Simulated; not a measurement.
**F started on a P site in chalcopyrite CdSiP2, 64 atoms, charge +1**

All numbers come from an electronic-structure code (PAW, plane waves, no spin–orbit coupling) at the single k point (¼, ¼, ¼) without its symmetry partners. The atoms were relaxed with PBEsol in a fixed cell; other functionals are single points on those atoms unless said otherwise. The valence top and gap of the host come from its small cell on a dense mesh, with the band extrema sought between the mesh points, lined up by the mean potential, PBEsol gap 1.24 eV, HSE06 gap 2.00 eV, r²SCAN gap 1.59 eV. The charge correction uses an assumed dielectric constant of 10.

Cell: a = 11.289 Å, b = 11.289 Å, c = 10.501 Å, α = 90.00°, β = 90.00°, γ = 90.00°.

Nearest atoms after relaxation, from the placed atom (for vacancies from the middle of the vacant sites): Si at 1.64 Å, Si at 2.99 Å, Cd at 3.05 Å, P at 3.09 Å, P at 3.10 Å, Cd at 3.14 Å, P at 3.16 Å.

Chemical potentials μ are those of reference phases of the elements at zero temperature by the same functional (the usual solids, diamond for C, grey Sn, and the molecules H2, N2, O2, F2, Cl2, Br2 and S8).

| functional | E(defect) − E(host) − Σ nμ + q·E_VBM (eV) | monopole (eV) | alignment (eV) | formation energy at E_F = VBM (eV) | moment (μB) | wall time, shared host |
| --- | --- | --- | --- | --- | --- | --- |
| PBEsol | -2.06 | 0.19 | -0.17 | -2.04 | 1.0 | 12 s on NVIDIA GB200 (relaxation) |

Estimate the formation energy and moment that HSE06 gives on these atoms.

-2.45 eV at E_F = VBM (-2.48 eV before the monopole term 0.19 eV and the alignment -0.16 eV), moment 1.0 μB. r²SCAN gives -2.27 eV.

HSE06 one-electron levels near the gap (the ten most localised at most), from the host's valence top, not corrected for the charge's images:

| level (eV) | spin | filling | atoms sharing it | element of the atom with most weight |
| --- | --- | --- | --- | --- |
| -0.28 | up | 1.00 | 33.6 | spread |
| -0.27 | down | 1.00 | 33.8 | spread |
| -0.18 | up | 1.00 | 37.3 | spread |
| -0.16 | down | 1.00 | 37.1 | spread |
| 0.45 | up | 1.00 | 9.4 | Si |
| 1.71 | down | 0.00 | 9.0 | Si |

r²SCAN one-electron levels near the gap (the ten most localised at most), from the host's valence top, not corrected for the charge's images:

```
level (eV)  spin  filling  atoms sharing it  element of the atom with most weight
     -0.29  down     1.00              37.3                                spread
     -0.25    up     1.00              33.5                                spread
     -0.24  down     1.00              33.5                                spread
     -0.16    up     1.00              36.9                                spread
     -0.14  down     1.00              37.0                                spread
      0.41    up     1.00              10.0                                    Si
      1.31  down     0.00               9.9                                    Si
```

All elements are taken at their own reference at once; growth conditions shift these energies, within the limits that competing phases set.

One k point and a cell of this size can leave errors of several tenths of an eV in such numbers.
